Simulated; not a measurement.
In YbS (rock salt type) the Yb atom of the primitive cell, with all its periodic images, is moved by 0.02 Å along x.

```xyz
2
Lattice="0.0000 2.8400 2.8400 2.8400 0.0000 2.8400 2.8400 2.8400 0.0000" Properties=species:S:1:pos:R:3 pbc="T T T"
Yb    0.0200    0.0000    0.0000
S     2.8400    2.8400    2.8400
```

The calculation used PBE, plane waves, PAW datasets (generated hard set) (development build).

Cutoff 700 eV; k-mesh 8×8×8 Γ-centred; Fermi–Dirac smearing of 0.1 eV; no spin polarisation; no spin–orbit coupling.

(1) What force results, and what does it mean for the zone-centre vibration?

Answers

(1) The force on it along the displacement is -0.0747 eV/Å, a force constant of 3.74 eV/Å². The cell stands under a pressure of -2.9 GPa, which shifts the constant from its value at the relaxed volume. With the reduced mass of 27.05 u the zone-centre optical mode lies at 194 cm⁻¹ (5.81 THz) in this finite-step estimate.

```json
{"atom": "Yb1", "Fx (eV/Å)": "-0.0747", "Fy (eV/Å)": "0.0000", "Fz (eV/Å)": "0.0000"}
{"atom": "S2", "Fx (eV/Å)": "0.0747", "Fy (eV/Å)": "0.0000", "Fz (eV/Å)": "0.0000"}
```

The k-mesh is modest, so these values aren't fully converged in k.
